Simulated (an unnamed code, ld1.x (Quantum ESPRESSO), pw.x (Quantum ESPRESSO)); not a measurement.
# From atom to crystal: PAW potential for iodine

ld1.x (Quantum ESPRESSO) 7.5 input, shortened:

```
&input
   title='I', zed=53., rel=1, dft='PBE', iswitch=3,
   config='[Kr] 4d10 5s2 5p5'
 /
 &inputp
   pseudotype=3, lpaw=.true., tm=.true., lloc=-1, rcloc=1.35,
   nlcc=.true., new_core_ps=.true., rcore=1.15,
   which_augfun='BESSEL', rmatch_augfun=0.95
 /
6
4S  1  0   2.00   0.00  1.00  1.15  0.0
5S  2  0   2.00   0.00  1.00  1.15  0.0
4P  2  1   6.00   0.00  1.25  1.50  0.0
5P  3  1   5.00   0.00  1.25  1.50  0.0
4D  3  2  10.00   0.00  1.10  1.50  0.0
4D  3  2   0.00  -2.30  1.10  1.50  0.0
 &test
   configts(1)='4s2 4p6 4d10 5s2 5p5'
 /
```

Atomic tests: largest excitation error: -13 meV (all-electron minus pseudo) for 4s2 4p6 4d10 5s2 5p1, out of 7 test configurations; lowest eigenvalue of the overlap operator: -0.57 (s channel); it is negative, so in a basis up to 400 Ry S is not positive definite.

Crystal test: sc I in pw.x 7.5, no spin, 10³ k-points, Fermi–Dirac smearing 0.01 Ry, cutoffs 145/900 Ry. The lattice is a test structure that the element need not adopt, and mesh and smearing are coarse.

pw.x input:

```
&control
  calculation='scf', prefix='x', pseudo_dir='./', outdir='./tmp', tstress=.true., disk_io='none'
/
&system
  ibrav=0, nat=1, ntyp=1, ecutwfc=145, ecutrho=900, nbnd=21,
  occupations='smearing', smearing='fd', degauss=0.01
/
&electrons
  conv_thr=1e-09, mixing_beta=0.4, electron_maxstep=70
/
ATOMIC_SPECIES
I 1.0 I.UPF
CELL_PARAMETERS angstrom
  3.47657831 0.00000000 0.00000000
  0.00000000 3.47657831 0.00000000
  0.00000000 0.00000000 3.47657831
ATOMIC_POSITIONS crystal
I 0.0000 0.0000 0.0000
K_POINTS automatic
10 10 10 0 0 0
```

```bash
pw.x < I.scf.in > I.scf.out
```

How does the run end?

Failed (cdiaghg: S matrix not positive definite). The atomic test gives a lowest overlap eigenvalue of -0.57 in the s channel. The ghost test of this file was not conclusive. Its overlap operator is not positive definite. The log shows:

```
Message from routine setup:
     using ibrav=0 with symmetry is DISCOURAGED, use correct ibrav instead
     lattice parameter (alat)  =       6.5698  a.u.
     unit-cell volume          =     283.5650 (a.u.)^3
     number of electrons       =        25.00
     number of Kohn-Sham states=           21
     kinetic-energy cutoff     =     145.0000  Ry
     charge density cutoff     =     900.0000  Ry
     scf convergence threshold =      1.0E-09
     Exchange-correlation= SLA  PW   PBX  PBC
     number of k points=    56  Fermi-Dirac smearing, width (Ry)=  0.0100
     iteration #  1     ecut=   145.00 Ry     beta= 0.40
     Error in routine cdiaghg (64):
     S matrix not positive definite
```
